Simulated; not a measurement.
A crystal relaxed with r2SCAN+rVV10 has space group Pmm2 (No. 25) and a = 3.962 Å, b = 6.526 Å, c = 4.584 Å.

```json
{"atom": "Ge", "site": "2h", "x": "0.5000", "y": "0.7541", "z": "0.7760"}
{"atom": "Ge", "site": "1a", "x": "0.0000", "y": "0.0000", "z": "0.2144"}
{"atom": "O", "site": "1c", "x": "0.5000", "y": "0.0000", "z": "0.0327"}
{"atom": "O", "site": "2g", "x": "0.0000", "y": "0.7620", "z": "0.9607"}
{"atom": "Xx", "site": "1b", "x": "0.0000", "y": "0.5000", "z": "0.2595"}
{"atom": "O", "site": "1d", "x": "0.5000", "y": "0.5000", "z": "0.0199"}
```

The r2SCAN gap is indirect, 0.70 eV (Y–Γ (0.13 of the way from Y) to X), below the direct gap of 2.34 eV at X. With HSE06 the valence top lies at Y–Γ (0.13 of the way from Y) and the conduction bottom at X, 1.04 eV higher; the smallest vertical gap, at X, is 2.77 eV. Meshes: r2SCAN 6×4×6, HSE06 4×2×4. r2SCAN's ε∞ is 7.2, 6.9 and 5.9 along x, y and z.

Q: Which element is Xx?
A. Pb
B. Hf
C. Sn
D. Si

A: C. Xx is Sn: an 8-atom cell of SnGe3O4 built on the litharge structure (relaxed group Pmm2). Around Ge lie 4 O at 1.99–2.15 Å; around Ge lie 4 O at 1.94–2.15 Å; around O lie 4 Ge at 1.99–2.15 Å; around O lie 3 Ge at 1.94–2.15 Å and 1 Sn at 2.19 Å; around Sn lie 4 O at 2.19–2.26 Å; around O lie 2 Ge at 2.00 Å and 2 Sn at 2.26 Å.

The calculation is spin-unpolarised, and the structure need not be a phase that has been made.

Spin-orbit coupling is left out, which matters wherever the heavy atoms make up the band edges.

Where an edge lies off the special points, it is a point of the mesh or the k point where a search put PBE's edge or least direct gap, reused for the other functionals, whose own edges may lie a little apart.

The meshes of the hybrids are coarse, so their gaps aren't converged to the digits shown.

For a response run the program warns that the ground state's bands aren't all converged, so ε∞ carries an extra error.

Timing: 7 timed runs behind this (inputs of 8 atoms) took 22 s to 3.6 min of wall time each (median 50 s), on 2 threads of AMD EPYC 7R13 (Zen 3), plus one NVIDIA H100 GPU for 3 of the runs. Of these: PBE band structure, 22 s on 2 threads; r2SCAN single point, 26 s on 2 threads; HSE06 single point, 44 s on one NVIDIA H100 GPU, with 2 threads; r2SCAN+rVV10 relaxation, 3.6 min on 2 threads. Each time covers all that its run computed. The hosts were shared with other jobs. The program was a development build.
